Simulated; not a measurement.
A free-standing honeycomb monolayer of LiH was relaxed with 5 functionals in a plane-wave code, cell and atoms free, the symmetry of the start kept (meshes: PBE 12×12×1, r2SCAN 12×12×1, PBEsol 12×12×1, LDA 12×12×1, HSE06 6×6×1). (Calculated; spin-unpolarised; the phase may be known or hypothetical.)

The HSE06 result:
```xyz
2
Lattice="3.0687 0.0000 0.0000 -1.5344 2.6576 0.0000 0.0000 0.0000 24.6000" Properties=species:S:1:pos:R:3 pbc="T T F"
Li    0.0000    1.7717    8.2000
H     1.5344    0.8859    8.2000
```
Two periodic directions, a and b.

The sheet's in-plane cell has a = 3.069 Å, b = 3.069 Å (γ = 120.0°), and its outermost atoms lie 0.00 Å apart along the normal. Li is surrounded by 3 H at 1.77 Å; H is surrounded by 3 Li at 1.77 Å.

Q: How does the cell change with LDA?

A: a = 3.026 Å; the area differs by -2.8 % from HSE06's. Li is surrounded by 3 H at 1.75 Å; H is surrounded by 3 Li at 1.75 Å.

Q: How does the cell change with PBE?

A: a = 3.078 Å; the area differs by +0.6 % from HSE06's. Around Li lie 3 H at 1.78 Å; around H lie 3 Li at 1.78 Å.

Q: Held at the r2SCAN cell, what mean stress do LDA and PBE find, and does its sign point to their own minimum?

A: Yes. LDA -0.51 N/m, and its relaxed area is -3.9 % from r2SCAN's; PBE -0.08 N/m, and its relaxed area is -0.6 % from r2SCAN's. Compression counts positive, so a positive stress asks for a larger cell.

Timing: 7 timed runs behind this (inputs of 2 atoms) took 1.5 to 18 s of wall time each (median 2.6 s), on 2 threads of AMD EPYC 7R13 (Zen 3), plus one NVIDIA H100 GPU for 5 of the runs. Of these: LDA single point, 1.5 s on 2 threads; HSE06 relaxation, 18 s on one NVIDIA H100 GPU, with 2 threads. Each time covers all that its run computed. The hosts were shared, and the program was a development build.
